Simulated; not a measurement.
HgF2 (fluorite) at its r2SCAN geometry, run in a plane-wave code at 3 levels of theory. Calculated for a static, non-magnetic cell.

The DDH-PBE0 input:
```yaml
crystal:
  lattice:
    - [0.0, 2.773344679, 2.773344679]
    - [2.773344679, 0.0, 2.773344679]
    - [2.773344679, 2.773344679, 0.0]
  atoms:
    - { symbol: Hg, position: [0.0, 0.0, 0.0] }
    - { symbol: F, position: [0.25, 0.25, 0.25] }
    - { symbol: F, position: [0.75, 0.75, 0.75] }
  host: atoms
kpoints:
  mp_grid: { grid: [6, 6, 6] }
  band_path:
    path:
      - [0.0, 0.0, 0.0]
      - [0.5, 0.0, 0.5]
      - [0.625, 0.25, 0.625]
      - [0.375, 0.375, 0.75]
      - [0.5, 0.5, 0.5]
      - [0.5, 0.25, 0.75]
    npoints: 1
hamiltonian:
  xc:
    exchange: pbe
    correlation: pbe
    exx: { coeff: inverse_dielectric }
scf:
  occupations: { method: fixed }
  n_extra_bands: 4
output:
  forces: true
  stress: true
  eigenvalues: true
```

Main results, then, where recorded, the levels near the gap in eV from the Fermi energy (columns number the bands from 0), one row a point of the path (Γ, X, U, K, L, W):
```
Crystal: 3 atoms, lattice volume = 42.662 Å³
Symmetry: 48 space group operations
Space group: Fm-3m (ITA 225)
```
```
ε∞ on k-mesh 4×4×4 of a primitive cell: xx 3.8270, yy 3.8270, zz 3.8270; 3/Tr ε∞, of that cell with its empty space = 0.2612996961378215
Basis set: ecut = 420 eV, 869 PW (Γ)
Bands: 21, of which v1, the nominal top of the filled ones, is band 17 counted from 1 (16 counted from 0)
k-points: 16 of 216
hybrid outer 1: dexx = +3.642e-2 eV, tail = 7.60e-5 eV
hybrid outer 2: dexx = +1.524e-6 eV, tail = 5.69e-8 eV, Δε = 3.26e-3 eV
Free energy (F): -15429.004521 eV
Fermi energy:    4.943703 eV
--- Stress (GPa, compression-positive) ---
        0.648675       0.000000       0.000000
        0.000000       0.648675       0.000000
        0.000000       0.000000       0.648675
  P = ⅓ Tr σ = 0.6487 GPa (6.487 kbar)
```
```tsv
band_13	band_14	band_15	band_16	band_17	band_18	band_19
-1.472	0.000	0.000	0.000	3.764	14.890	14.890
-2.721	-1.086	-0.162	-0.162	8.400	11.689	14.466
-2.033	-1.406	-0.610	-0.177	8.351	12.803	13.343
-2.033	-1.406	-0.610	-0.177	8.351	12.803	13.343
-2.300	-2.300	-0.084	-0.084	7.669	11.167	16.666
-1.558	-1.558	-1.169	-0.089	8.432	13.781	13.781
```

DDH-PBE0 gives a direct gap of 3.76 eV at Γ.

Question: In the first input these blocks are replaced (the band path and keys that only write files left aside):
```yaml
hamiltonian:
  xc: pbe0
```
(crystal.host left out)
What comes out?

Answer:
```
Basis set: ecut = 420 eV, 869 PW (Γ)
Bands: 21, of which v1, the nominal top of the filled ones, is band 17 counted from 1 (16 counted from 0)
k-points: 16 of 216
hybrid outer 1: dexx = +3.216e-2 eV, tail = 6.34e-5 eV
hybrid outer 2: dexx = +1.171e-6 eV, tail = 4.32e-8 eV, Δε = 2.98e-3 eV
Free energy (F): -15428.986705 eV
Fermi energy:    5.030528 eV
--- Stress (GPa, compression-positive) ---
        0.819741       0.000000       0.000000
        0.000000       0.819741       0.000000
        0.000000       0.000000       0.819741
  P = ⅓ Tr σ = 0.8197 GPa (8.197 kbar)
```
```tsv
band_13	band_14	band_15	band_16	band_17	band_18	band_19
-1.470	0.000	0.000	0.000	3.636	14.756	14.756
-2.718	-1.084	-0.163	-0.163	8.260	11.557	14.346
-2.029	-1.404	-0.611	-0.178	8.211	12.668	13.215
-2.029	-1.404	-0.611	-0.178	8.211	12.668	13.215
-2.296	-2.296	-0.084	-0.084	7.533	11.040	16.521
-1.556	-1.556	-1.167	-0.091	8.292	13.644	13.644
```
With PBE0 the gap is 3.64 eV and direct, at Γ. The mean pressure is +0.8 GPa (compression positive), so PBE0 would enlarge the cell's volume. (The program warns that its thresholds are loose for a hybrid's stress.)

Hartree-Fock. Against the first input these blocks differ (the band path and keys that only write files left aside):
```yaml
hamiltonian:
  xc: hf
```
(crystal.host left out)

```
Basis set: ecut = 420 eV, 869 PW (Γ)
Bands: 21, of which v1, the nominal top of the filled ones, is band 17 counted from 1 (16 counted from 0)
k-points: 16 of 216
hybrid outer 1: dexx = +1.311e0 eV, tail = 1.22e-2 eV
hybrid outer 2: dexx = +4.652e-4 eV, tail = 9.40e-5 eV, Δε = 6.53e-2 eV
hybrid outer 3: dexx = +1.059e-5 eV, tail = 1.42e-6 eV, Δε = 1.58e-2 eV
hybrid outer 4: dexx = +7.029e-8 eV, tail = 2.86e-8 eV, Δε = 1.54e-3 eV
Free energy (F): -15280.513403 eV
Fermi energy:    0.433401 eV
--- Stress (GPa, compression-positive) ---
        3.632479       0.000000       0.000000
        0.000000       3.632479       0.000000
        0.000000       0.000000       3.632479
  P = ⅓ Tr σ = 3.6325 GPa (36.325 kbar)
```
```tsv
band_13	band_14	band_15	band_16	band_17	band_18	band_19
-1.794	0.000	0.000	0.000	12.763	23.864	23.864
-2.728	-1.375	-0.195	-0.195	18.053	20.688	22.222
-2.197	-1.696	-0.703	-0.209	17.988	21.519	21.893
-2.197	-1.696	-0.703	-0.209	17.988	21.519	21.893
-2.700	-2.700	-0.092	-0.092	17.075	19.443	26.345
-1.704	-1.704	-1.472	-0.113	18.105	21.788	22.975
```

The Hartree-Fock gap is direct at Γ: 12.76 eV. At this geometry Hartree-Fock finds +3.6 GPa, compression counted positive: its own equilibrium volume is larger. (The program warns that its thresholds are loose for a hybrid's stress.)

Totals of different functionals can't be compared.

Spin-orbit coupling is left out; in compounds of Pb, Bi, Tl or Hg it can lower a gap by up to about 1 eV, split its edges or invert the bands.

The meshes of the hybrids are coarse, so their gaps aren't converged to the digits shown.

Timing: 7 timed runs behind this (inputs of 3 atoms) took 2.5 s to 1.8 min of wall time each (median 31 s), on 2 threads of Arm Neoverse N1. For example: PBE band structure, 2.5 s; r2SCAN relaxation, 14 s; PBE relaxation, 27 s; PBE0 single point, 89 s. Launch command: `dft run input.yaml --threads 2 --pin off --max-ram 2211MiB --backend cpu --events-out ev --progress --plain --runs-dir out`. This isn't a like-for-like benchmark. The machines were shared, and the program was a development build.
